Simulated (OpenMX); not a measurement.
**Moving the volume of the cell in MgSe**

```yaml
crystal:
  lattice:
    - [3.05410, 0.00000, 0.00000]
    - [0.00000, 3.11211, 0.00000]
    - [0.00000, 0.00000, 4.87711]
  atoms:
    - { symbol: Mg, position: [0.00000, 0.00000, 0.00000] }
    - { symbol: Se, position: [0.00000, 0.50000, 0.50000] }
```

The cell comes from a database or a generator and needn't be the stable form of this composition.

Kept alike: task single point; functional PBE; k mesh 7 × 7 × 5; occupations fermi-dirac, width 0.05 eV; no spin polarisation. Program: OpenMX, OpenMX 2013 PBE set, Mg7.0-s3p2d1, Se7.0-s3p2d2, grid cutoff 500 Ry. The mesh is that of the run's cell of 2 atoms. No spin-orbit coupling.

| volume of cell, f (times the cell shown) | pressure (GPa) | free energy over the lowest row (meV/atom) |
| --- | --- | --- |
| 0.88 | 7.94 | 64.50 |
| 0.92 | 4.87 | 27.98 |
| 0.96 | 2.35 | 7.42 |
| 1 | 0.29 | 0.00 |
| 1.04 | -1.39 | 3.52 |
| 1.08 | -2.77 | 15.46 |

Pressure is positive in compression. The cell shown is the unstrained one; x, y and z are its Cartesian axes; atoms keep their fractions. For a metal such a mesh leaves the last digits unconverged.

The pressure falls from 7.94 to -2.77 GPa between 0.88 and 1.08 times the cell shown. The free energy is lowest at 1, and 64.50 meV an atom higher at 0.88.

Timing: 6 timed runs behind this (PBE single point; inputs of 2 atoms) needed 47 to 54 s of wall time each (median 52 s), on one thread of Arm Neoverse V2. Launch command: `openmx MgSe.dat -nt 1 > MgSe.std`. The hosts were shared with other jobs, which can slow a run.
